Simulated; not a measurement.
An input:

```yaml
crystal:
  lattice:
    - [2.2898462308, -3.8917976499, 0.0]
    - [2.2898462308, 3.8917976499, 0.0]
    - [0.0, 0.0, 4.6524762594]
  atoms:
    - { symbol: Ga, position: [0.8442341898, 0.1557658102, 0.0855794265] }
    - { symbol: Ga, position: [0.6557658102, 0.3442341898, 0.5855794265] }
    - { symbol: Ga, position: [0.1557658102, 0.8442341898, 0.9144205735] }
    - { symbol: Ga, position: [0.3442341898, 0.6557658102, 0.4144205735] }
hamiltonian:
  xc: r2scan
  pseudopotentials:
    kind: paw
    paw:
      Ga: "pseudopotentials/Ga.paw"
basis:
  ecutwfc: 500
  fft_grid_basis: typed
kpoints:
  mp_grid: { grid: [11, 11, 9], shift: [0, 0, 0] }
magnetization:
  spin_polarized: false
scf:
  occupations: { method: fermi_dirac, width: 0.1 }
output:
  stress: true
```

Terminal output

```
Engine: dft, x86_64-unknown-linux-gnu
Pseudopotentials: kind: paw
Pseudopotential: Ga, paw, valence charge 13, recommended cutoff 500 eV (meta_gga) 
Functional definition: r2SCAN
  parameter k0 = 0.174
  parameter k1 = 0.065
  parameter a1 = 4.9479
  exchange = r2scan_x(k0 = k0, k1 = k1, a1 = a1)
  correlation = r2scan_c
Crystal: 4 atoms, lattice volume = 82.922 Å³
Basis set: ecut = 500 eV, 2115 PW (Γ), exchange–correlation on 144×144×144 points (64 copies of the dense FFT grid, shifted against one another)
Bands: 30, of which v1, the nominal top of the filled ones, is band 26 counted from 1 (25 counted from 0)
Symmetry: 8 space group operations
Space group: Cmce (ITA 64), of the structure as read, at distance tolerance 4.4e-5 Å
k-points: 180 of 1089
Non-local potential: Ga, projectors of the file, l = 0: 2, l = 1: 2, l = 2: 3, l = 3: 1
PAW form: soft (Blöchl's): semilocal exchange-correlation on the pseudo side does not see the compensation charge
PAW frozen core: Ga, regenerated for the run's functional (the file was generated under x = pbe(κ = 0.804, μ = 0.2195149727645171), c = pbe(β = 0.06672455060314922))
PAW one-centre angular grid: Ga, 590 points (default); XC on 160 Gauss nodes
Initial density: superposition of atomic densities (neutral atoms: chi_scale 0, normalization atom), corrected by the library's trained network
Initial wavefunctions: pseudopotential atomic-orbital guess
Functional: x = r2scan, c = r2scan; τ floored in thin density (d = 2e-4 eV/Å³)
SCF iter   1: F=—  HF=-15160.989191 eV  |F-HF|=—  |Δ(HF+E_count)|=         —  Δρ=1.07e-2  dr2=3.84e-2  dr2_τ=3.48e-3  ethr=1.77e-3  ⟨swp⟩=5.5  Hψ=20608  notcnv=0
SCF iter   2: F=—  HF=-15161.002531 eV  |F-HF|=—  |Δ(HF+E_count)|=   1.33e-2  Δρ=3.27e-3  dr2=4.79e-3  dr2_τ=9.90e-5  ethr=7.39e-5  ⟨swp⟩=2.0  Hψ=12240  notcnv=0
SCF iter   3: F=—  HF=-15161.002339 eV  |F-HF|=—  |Δ(HF+E_count)|=   1.92e-4  Δρ=2.51e-3  dr2=2.92e-3  dr2_τ=1.11e-5  ethr=9.22e-6  ⟨swp⟩=2.1  Hψ=8607  notcnv=0
SCF iter   4: F=—  HF=-15161.001952 eV  |F-HF|=—  |Δ(HF+E_count)|=   3.87e-4  Δρ=3.83e-4  dr2=1.16e-4  dr2_τ=6.14e-7  ethr=5.61e-6  ⟨swp⟩=2.0  Hψ=6491  notcnv=0
SCF iter   5: F=—  HF=-15161.002030 eV  |F-HF|=—  |Δ(HF+E_count)|=   7.78e-5  Δρ=1.58e-4  dr2=2.29e-5  dr2_τ=1.26e-7  ethr=2.22e-7  ⟨swp⟩=2.0  Hψ=10061  notcnv=0
SCF iter   6: F=—  HF=-15161.002038 eV  |F-HF|=—  |Δ(HF+E_count)|=   8.00e-6  Δρ=3.01e-5  dr2=1.29e-6  dr2_τ=1.82e-8  ethr=4.41e-8  ⟨swp⟩=2.0  Hψ=6495  notcnv=0
SCF iter   7: F=—  HF=-15161.002038 eV  |F-HF|=—  |Δ(HF+E_count)|=   4.16e-7  Δρ=1.00e-5  dr2=1.59e-7  dr2_τ=3.98e-10  ethr=2.48e-9  ⟨swp⟩=3.0  Hψ=10560  notcnv=0
SCF iter   8: F=-15161.002038 eV  HF=-15161.002038 eV  |F-HF|=2.31e-9  |Δ(HF+E_count)|=   2.17e-8  Δρ=2.28e-6  dr2=4.79e-9  dr2_τ=6.93e-11  ethr=1.92e-10  ⟨swp⟩=4.0  Hψ=20208  notcnv=0
SCF 1 converged in 8 iterations: F = -15161.002038 eV  dr2 = 4.79e-9
SCF converged after 8 iterations
Free energy (F): -15161.002038 eV
Harris-Foulkes:  -15161.002038 eV  (|F-HF|=2.31e-9)
Internal energy: -15160.975405 eV  (E = F + TS)
E sigma→0 (E₀):  -15160.988722 eV
Entropy (-TS):   -0.026633 eV (-6.658 meV/atom)
Fermi energy:    8.227038 eV
--- Per-component energies (eV) ---
  E_band       = -241.941403
  E_kinetic    = 456.385870
  E_local      = -7759.776490  (includes V_loc(G=0)·N_el)
  E_nonlocal   = 1699.098589
  E_hartree    = 3634.635592
  E_xc         = -248.397582
  E_vxc        = -237.057566  (∫ρ·V_xc dr)
  E_paw        = -8005.635239  (= ΣΔE_a)
  E_vpaw       = -1682.861920  (= ΣTr[D̂ρ^β])
  E_aug_tail   = -0.000172  (compensation charges beyond the density's cutoff)
  E_vtau       = 13.002084  (kinetic-family band-sum trace: ∫τ·v_τ [+ j·A + Jᵃ·Aᵃ] dr)
  E_ewald      = -4934.673694
  E_core_change = -2.612279  (= ΣΔE_core)
  E_smearing   = -0.026633  (= −TS)
  E_closure    = -0.000000  (closes the sum)
  Σ components = -15161.002038   (vs F -15161.002038, Δ=0.00e0)
--- Stress (GPa, compression-positive) ---
       -3.665818       0.000000       0.000000
        0.000000      -4.067449       0.000000
        0.000000       0.000000      -4.151485
  P = ⅓ Tr σ = -3.9616 GPa (-39.616 kbar)
```

The r2SCAN equation of state behind this (4 atoms in its input) took 61 s (wall time) on one thread (processor not recorded). The program was a development build.
